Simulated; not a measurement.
## Volume per atom: LDA against r2SCAN

All results are calculated. Density functional relaxation of cell and atoms to zero stress from the given start, symmetry kept, spin-unpolarised plane waves.

Settings of every row: periodic directions 3; spin orbit no; potentials PAW; smearing width 0.02 eV.

Limits: cells from prototypes or lists of computed structures, which needn't be the stable phases (all rows); the starting cells come from relaxations with PBE; cells are computed ones and weren't checked against measured cells or for being the stable phase.

Each row is one system, relaxed from the same start, with functional r2SCAN and with LDA. The wave cutoff is 500 eV in the first and 420 eV in the second. The rows are a selection: systems with far-off first values are left out.

| row | formula | space group | atoms in the cell | V at the start (Å³/atom) | k mesh | r2SCAN (Å³) | LDA (Å³) |
| --- | --- | --- | --- | --- | --- | --- | --- |
| 1 | ZnS | P6_3/mmc (194) | 4 | 16.82 | 12x12x4 | 16.404 | 15.521 |
| 2 | BP | P6_3/mmc (194) | 4 | 22.07 | 12x12x2 | 18.817 | 17.269 |
| 3 | ZnSe | P6_3/mmc (194) | 4 | 19.52 | 12x12x4 | 18.966 | 17.892 |
| 4 | MgSe | P6_3/mmc (194) | 4 | 20.98 | 12x12x4 | 20.548 | 19.659 |
| 5 | MgS | P6_3/mmc (194) | 4 | 21.49 | 6x6x4 | 21.113 | 20.322 |
| 6 | CaSe | P6_3/mmc (194) | 4 | 26.84 | 6x6x4 | 26.472 | ? |
| 7 | BaS | P6_3/mmc (194) | 4 | 33.40 | 6x6x4 | 33.279 | 30.923 |
| 8 | SnTe | P6_3/mmc (194) | 4 | 41.16 | 6x6x4 | 40.375 | 37.936 |
| 9 | TePb | P6_3/mmc (194) | 4 | 43.78 | 6x6x4 | 43.038 | 40.185 |
| 10 | BaTe | P6_3/mmc (194) | 4 | 44.57 | 6x6x4 | 44.538 | 40.998 |

Question: what volume per atom should CaSe (row 6) have with LDA?

Worked estimate. Take the shift, the second value less the first: -0.883, -1.548, -1.074, -0.889, -0.791, -2.356, -2.439, -2.853, -3.540 Å³ in the shown rows, -1.8192 Å³ in the mean. It follows the first value, whose mean is 28.5642 Å³: the sums about the means are S_xx = 1081 and S_xy = -88.6, so the slope is -0.0819, and the standard deviation about this line is 0.352 Å³ (about the mean alone 1.008). For the withheld row the shift is -1.8192 − 0.0819 × (26.472 − 28.5642) = -1.648 Å³, which gives 26.472 − 1.648 = 24.824 Å³.

The calculation gave 24.666 Å³, a shift of -1.806. The estimate is 0.158 Å³ too high, within two standard deviations; taking the first value unchanged would miss by 1.806 Å³.

Wall-clock times with 4 atoms in the input: LDA relaxation (10 runs), 9.7 to 30 s each; r2SCAN relaxation (10 runs), 19 to 68 s each. They ran on 2 threads of various Arm Neoverse and Intel Xeon processors (where recorded). Launch command of the longest: `dft run input.yaml --threads 2 --pin off --max-ram 2211MiB --backend cpu --events-out ev --progress --plain --runs-dir out`. Each time covers all that its run computed. Some hosts were shared, and the program was a development build.
